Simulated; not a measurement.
Theory: DFT PBE, scalar-relativistic, plane waves, PAW. Cutoff 420 eV, Γ-centred meshes of about 0.25 Å⁻¹ or finer for metals and 0.3 Å⁻¹ for insulators (2π included), Gaussian smearing. No spin polarisation.

Relaxed structures of Te₃O, with energies over the first row. Coordination counts Te atoms around O (those within 1.25 times the shortest such distance or 1.15 times the sum of covalent radii; a plus sign parts nearer from farther groups).

| # | form | sites | V (Å³/atom) | coordination | ΔE (meV/atom) |
| --- | --- | --- | --- | --- | --- |
| 1 | Pm | Te 1b, 1b, 1b; O 1b | 28.0 | O 1+1 | 0 |
| 2 | R-3 | Te 18f; O 6c | 30.2 | O 3 | 50 |
| 3 | Amm2 | Te 4c, 2b; O 2a | 29.3 | O 2 | 153 |

A further structure, relaxed alike:

```cif
data_structure
_symmetry_space_group_name_H-M 'P 1'
_symmetry_Int_Tables_number 1
_cell_length_a 3.9021
_cell_length_b 3.9021
_cell_length_c 13.8971
_cell_angle_alpha 90.000
_cell_angle_beta 90.000
_cell_angle_gamma 90.000
_cell_volume 211.60
loop_
_atom_site_label
_atom_site_type_symbol
_atom_site_fract_x
_atom_site_fract_y
_atom_site_fract_z
_atom_site_occupancy
Te1 Te 0.50000 0.00000 0.53867 1
Te2 Te 0.00000 0.50000 0.79161 1
Te3 Te 0.50000 0.00000 0.90612 1
Te4 Te 0.00000 0.50000 0.09388 1
Te5 Te 0.50000 0.00000 0.20839 1
Te6 Te 0.00000 0.50000 0.46133 1
O1 O 0.50000 0.50000 0.00000 1
O2 O 0.00000 0.00000 0.00000 1
```

Problem. Place it among the others.

Solution. It falls between rows 2 and 3, 93 meV/atom above row 1, with space group P4/nmm (No. 129) and 26.5 Å³/atom. Counting Te atoms around O, this cell has O 4 and row 1 has O 1+1. This cell holds Te–Te nets (shortest 2.96 Å); row 1 holds Te–Te units of three or more atoms (shortest 2.92 Å). Te on its first site is surrounded by 4 Te at 2.96 Å; around Te on its second site lie 4 Te at 3.19 Å and 4 O at 3.49 Å; Te on its third site has 4 O at 2.35 Å and 4 Te at 3.19 Å; O has 4 Te at 2.35 Å, 4 O at 2.76 Å and 4 Te at 3.49 Å.

No dispersion correction is applied, so the spacing and binding between layers, chains or molecules are poorly described (R-3, P4/nmm), and this can change margins and order among such cells. Spin–orbit coupling, which can matter for Te, is left out. Cells relaxed within their symmetry can be saddle points.

Time and hardware: 4 of the runs behind this (PBE cell relaxation; inputs of 4 to 8 atoms) took 5.6 to 15 min of wall time each, on 1 to 4 threads of Intel Xeon at 2.5 GHz (Skylake/Cascade Lake). Launch command of the longest: `dft run input.yaml --threads 1 --pin off --max-ram 2560MiB --backend cpu --events-out ev --progress --plain --runs-dir out`. The hosts were shared, so the times are rough. The program was a development build.
